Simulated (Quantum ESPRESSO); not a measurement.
Crystal: GaAs.

```xyz
2
Lattice="3.8101 0.0000 0.0000 0.0000 3.8101 0.0000 0.0000 0.0000 2.7389" Properties=species:S:1:pos:R:3 pbc="T T T"
Ga    1.9051    1.9051    1.3695
As    0.0000    0.0000    1.3695
```

The cell was built by a generator and needn't be a form met in nature.

```yaml
Program: Quantum ESPRESSO 7.5
Task: single point
Functional: PBE
Potentials_or_basis: SSSP 1.3 efficiency PBE
Cutoff: 952 eV
Density_cutoff: 7619 eV
k_mesh: 7 × 7 × 10
Occupations: fermi-dirac, width 0.05 eV
Spin: no spin polarisation
```

On this cell: pressure 0.1 GPa; largest force under 0.003 eV/Å; band gap on the k mesh none (metal or under the smearing width).

The same run follows on a disturbed copy (atoms moved at random, drawn with an rms of 0.05 Å):

```
Ga As
1.0
     3.81014    0.00000    0.00000
     0.00000    3.81014    0.00000
     0.00000    0.00000    2.73891
Ga As
1 1
Direct
  0.48963 0.49638 0.49838
  0.00530 0.00310 0.50357
```

Q: What changes?

A: The energy (extrapolated to zero smearing) moves by +3.1 meV/atom; pressure 0.2 GPa; largest force 0.194 eV/Å; band gap on the k mesh none (metal or under the smearing width).

Forces in eV/Å, atoms in the order of the input:
```
Ga   0.177  0.077  0.008
As  -0.177 -0.077 -0.008
```

Stress tensor (GPa, compression positive):
```
 1.76  0.20 -0.01
 0.20  1.79  0.00
-0.01  0.00 -2.90
```

Of two timed runs behind this (PBE single point; inputs of 2 atoms), the shorter needed 76 s of wall time and the longer 3.4 min, on one thread of Arm Neoverse V1. Launch command of the longer: `OMP_NUM_THREADS=1 pw.x -in pw.in > pw.out`. The hosts were shared with other jobs.
